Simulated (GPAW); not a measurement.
Crystal: TiTe.

```xyz
2
Lattice="0.0000 3.0501 3.0501 3.0501 0.0000 3.0501 3.0501 3.0501 0.0000" Properties=species:S:1:pos:R:3 pbc="T T T"
Ti    3.0501    3.0501    3.0501
Te    0.0000    0.0000    0.0000
```

The cell comes from a database or a generator and needn't be the stable form of this composition.

```yaml
Program: GPAW 26.7.0
Task: relaxation of cell and atoms
Functional: PBE
Potentials_or_basis: GPAW PAW data sets (gpaw-data 1.2.1)
Cutoff: 600 eV
Basis: pw
k_mesh: 6 × 6 × 6
Occupations: fermi-dirac, width 0.05 eV
Spin: no spin polarisation
```

At the start: pressure -11.0 GPa; volume 28.37 Å³/atom.

How do energy, volume and symmetry change on relaxing?

Over 6 steps the energy falls by 242.9 meV/atom and the volume is 22.46 Å³/atom (-20.8 %); space group Fm-3m (No. 225, to 0.05 Å).

The path:
```
step  energy change (eV)  largest force (eV/Å)  pressure (GPa)  volume (Å³)
   1              0.0000                0.0000          -10.99        56.75
   2             -0.1488                0.0000           -9.94        54.43
   3             -0.3998                0.0000            7.75        41.43
   4             -0.4828                0.0000           -1.59        45.87
   5             -0.4858                0.0000           -0.16        45.01
   6             -0.4858                0.0000            0.00        44.92
```

Final structure:
```
Ti Te
1.0
     0.00000    2.82148    2.82148
     2.82148    0.00000    2.82148
     2.82148    2.82148    0.00000
Ti Te
1 1
Direct
  0.50000 0.50000 0.50000
  0.00000 0.00000 0.00000
```

Caveat: the real-space grid changes only in steps as the cell moves; the volume moved by over 15 % at a fixed basis, so the end points are rough.

The PBE cell relaxation behind this (2 atoms in its input) took 62 s (wall time) on one thread of Arm Neoverse V1. The host was shared, so the time is rough.
